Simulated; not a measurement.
Method: DFT PBE, scalar-relativistic, plane waves, PAW. All cells share a 420 eV cutoff and Γ-centred k meshes spaced at most about 0.3 Å⁻¹ (about 0.25 or finer for metals, 2π included). No spin polarisation.

Each guess is relaxed in cell and atoms at zero pressure, on a coarse mesh first where it starts far from rest and then on a converged one. The steps can't lower the symmetry of the start, but it can rise. Energies are static (0 K, no zero-point motion).

Two unrelaxed guesses for Be2SbP3:

A.

```xyz
6
Lattice="4.0587 0.0000 0.0000 -2.0293 3.5149 0.0000 0.0000 0.0000 7.4042" Properties=species:S:1:pos:R:3 pbc="T T T"
Be    0.0000    2.3433    5.4341
Be    0.0000    2.3433    1.9747
Sb    0.0000    0.0000    3.8084
P     2.0294    1.1716    3.5710
P     2.0294    1.1716    0.2539
P     0.0000    0.0000    7.1705
```

B.

```xyz
12
Lattice="6.6288 0.0000 0.0000 -3.3144 5.7407 0.0000 0.0000 0.0000 5.3176" Properties=species:S:1:pos:R:3 pbc="T T T"
Be    0.0000    0.0000    0.0000
Be   -1.6572    2.8703    0.0000
Be    3.3144    0.0000    0.0000
Be    1.6572    2.8703    0.0000
Sb    3.3144    1.9135    3.4174
Sb    0.0000    3.8271    1.9003
P     4.9437    0.9729    1.1398
P     3.3144    3.7950    1.1398
P     1.6850    0.9729    1.1398
P     1.6294    4.7678    4.1778
P    -1.6293    4.7678    4.1778
P     0.0000    1.9457    4.1778
```

Question: Which guess leads to the lower structure, and by how much?

Answer: A ends lower, by 18 meV/atom. A: P3m1 at 17.6 Å³/atom → P3m1 at 19.1 Å³/atom; B: P-3m1 at 16.9 Å³/atom → P-3m1 at 17.6 Å³/atom. The shortest distance is 2.20 Å (P–P) in the end of A and 2.16 Å (Be–P) in the end of B. The end of A holds P–P nets (shortest 2.20 Å); in the end of B the shortest P–P distance is 2.94 Å. End of A. Conventional cell: a = 3.999 Å, c = 8.292 Å. Around Be on its first site lie 3 Sb at 2.32 Å and 1 Be at 2.80 Å; around Sb lie 3 Be at 2.32 Å and 1 P at 2.56 Å; P on its first site has 1 P at 2.20 Å and 3 Be at 2.31 Å; 3 more sites not described. End of B. Conventional cell: a = 6.739 Å, c = 5.360 Å. Around Be on a site of symmetry -3m lie 6 P at 2.31 Å; around Sb lie 3 P at 2.68 Å and 3 Be at 3.05 Å; around P lie 2 Be at 2.16 Å, 1 Be at 2.31 Å and 1 Sb at 2.68 Å; 1 more site not described.

Ends held by symmetry can be saddle points. Neither end is the lowest form computed: that has space group P1 (No. 1) and lies 0.30 eV/atom below the better end. Even the lowest of the cells shown lies +0.24 eV/atom against the elements. The k mesh leaves some 4 meV/atom of noise in the energy of each metallic cell. Weakly bound directions are ill-defined at this level, which has no dispersion term (P3m1, P-3m1), and this can change margins and order among such cells. Spin–orbit coupling, which can matter for Sb, is left out. Some candidate types were left out of the draw beforehand, so a known form may be missing.
